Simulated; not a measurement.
**What a trial cell of Mg₃Te relaxes into**

Level of theory: DFT PBE, scalar-relativistic, plane waves, PAW. Cutoff 420 eV, Γ-centred k mesh, Gaussian smearing, no spin polarisation in the final step.

The start puts Mg₃Te on the Na3As structure type (P6_3/mmc, No. 194), with Te in place of As, Mg in place of Na, at a guessed volume.

```
CELL_PARAMETERS angstrom
5.14149 0.00000 0.00000
-2.57074 4.45266 0.00000
0.00000 0.00000 8.98231
ATOMIC_POSITIONS crystal
Mg 0.00000 0.00000 0.25000
Mg 0.00000 0.00000 0.75000
Mg 0.33333 0.66667 0.58330
Mg 0.66667 0.33333 0.08330
Mg 0.33333 0.66667 0.91670
Mg 0.66667 0.33333 0.41670
Te 0.33333 0.66667 0.25000
Te 0.66667 0.33333 0.75000
```

Cell and atoms relax at zero pressure; the relaxation can't lower the symmetry of the start.

The zero of energy is the elements' standard structures at the same level; no fitted shifts are applied.

**Question.** Which crystal results?

**Answer.** It keeps P6_3/mmc (No. 194). The result has the Na3As structure. Conventional cell: a = 5.254 Å, c = 9.051 Å. Mg on Wyckoff site b (2 atoms of the primitive cell) is coordinated by 3 Te at 3.03 Å and 6 Mg at 3.40 Å; Mg on Wyckoff site f (4 atoms of the primitive cell) has 1 Te at 3.00 Å, 1 Mg at 3.05 Å, 6 Mg at 3.37–3.40 Å and 3 Te at 3.40 Å; Te has 5 Mg at 3.00–3.03 Å and 6 Mg at 3.40 Å.

```
Mg Te
1.0
     5.25383    0.00000    0.00000
    -2.62691    4.54995    0.00000
     0.00000    0.00000    9.05096
Mg Te
6 2
Direct
  0.00000 0.00000 0.25000
  0.00000 0.00000 0.75000
  0.33333 0.66667 0.58128
  0.66667 0.33333 0.08128
  0.33333 0.66667 0.91872
  0.66667 0.33333 0.41872
  0.33333 0.66667 0.25000
  0.66667 0.33333 0.75000
```

**Question.** What are its volume, energy, density and gap?

**Answer.** The volume per atom is 27.05 Å³. The density is 3.08 g/cm³, the energy over the elements is 0.05 eV/atom and the gap on the 12×12×4 mesh is 0 eV (a metal).

The final run used a 12×12×4 mesh on its 8-atom cell and 0.10 eV smearing. For metals, differences of a few meV/atom aren't resolved. Spin–orbit coupling is left out. Symmetry constrained the relaxation, so the result can be a saddle point. The steps took about 3 core-minutes in all.

Hardware for the timed run behind this: one thread of Arm Neoverse V1. The host was shared, and the program was a development build.
